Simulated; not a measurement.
Method: DFT PBE, scalar-relativistic, plane waves, PAW. All cells share a 420 eV cutoff and Γ-centred k meshes spaced about 0.3 Å⁻¹ or finer (0.25 for metals, 2π included). No spin polarisation.

Temperature and zero-point effects are left out.

Compare these two cells of Hf₄Si, each relaxed at this level.

A.

```cif
data_structure
_symmetry_space_group_name_H-M 'P4/nbm:1'
_symmetry_Int_Tables_number 125
_cell_length_a 6.2510
_cell_length_b 6.2510
_cell_length_c 5.5219
_cell_angle_alpha 90.000
_cell_angle_beta 90.000
_cell_angle_gamma 90.000
_cell_volume 215.77
loop_
_atom_site_label
_atom_site_type_symbol
_atom_site_symmetry_multiplicity
_atom_site_Wyckoff_symbol
_atom_site_fract_x
_atom_site_fract_y
_atom_site_fract_z
_atom_site_occupancy
Hf1 Hf 8 m 0.66199 0.16199 0.74760 1
Si1 Si 2 a 0.50000 0.50000 0.00000 1
```

B.

```cif
data_structure
_symmetry_space_group_name_H-M 'R-3m:H'
_symmetry_Int_Tables_number 166
_cell_length_a 3.1943
_cell_length_b 3.1943
_cell_length_c 35.7599
_cell_angle_alpha 90.000
_cell_angle_beta 90.000
_cell_angle_gamma 120.000
_cell_volume 316.00
loop_
_atom_site_label
_atom_site_type_symbol
_atom_site_symmetry_multiplicity
_atom_site_Wyckoff_symbol
_atom_site_fract_x
_atom_site_fract_y
_atom_site_fract_z
_atom_site_occupancy
Hf1 Hf 6 c 0.66667 0.33333 0.72671 1
Hf2 Hf 6 c 0.00000 0.00000 0.79613 1
Si1 Si 3 a 0.00000 0.00000 0.00000 1
```

Question: Which is lower in energy, and by how much?

Answer: A is lower, by 155 meV/atom. A has space group P4/nbm (No. 125), 21.6 Å³/atom and no gap on its mesh; B has Hf and Si ordered on fcc sites, space group R-3m (No. 166), 21.1 Å³/atom and no gap. Counting Hf atoms around Si (those within 1.25 times the shortest such distance or 1.15 times the sum of covalent radii, 1.27 where that leaves under three), A has Si 8 and B has Si 6. Both come from trial cells of a structure search.

Spin–orbit coupling, which can matter for Hf, is left out. With atoms moved at random, A came back. B had no clear such test and can be a saddle point.

Wall time of the runs, where recorded: PBE cell relaxation (2 runs, 5 to 10 atoms), 80 s to 1.7 min each on one thread; PBE phonon run, 11 min on 3 threads. They ran on AMD EPYC 9R45 (Zen 5). Launch command of the longest: `dft run input.yaml --threads 3 --pin off --max-ram 7680MiB --backend cpu --events-out ev --progress --plain --runs-dir out`. This isn't a like-for-like benchmark. The hosts were shared, so the times are rough. The program was a development build.
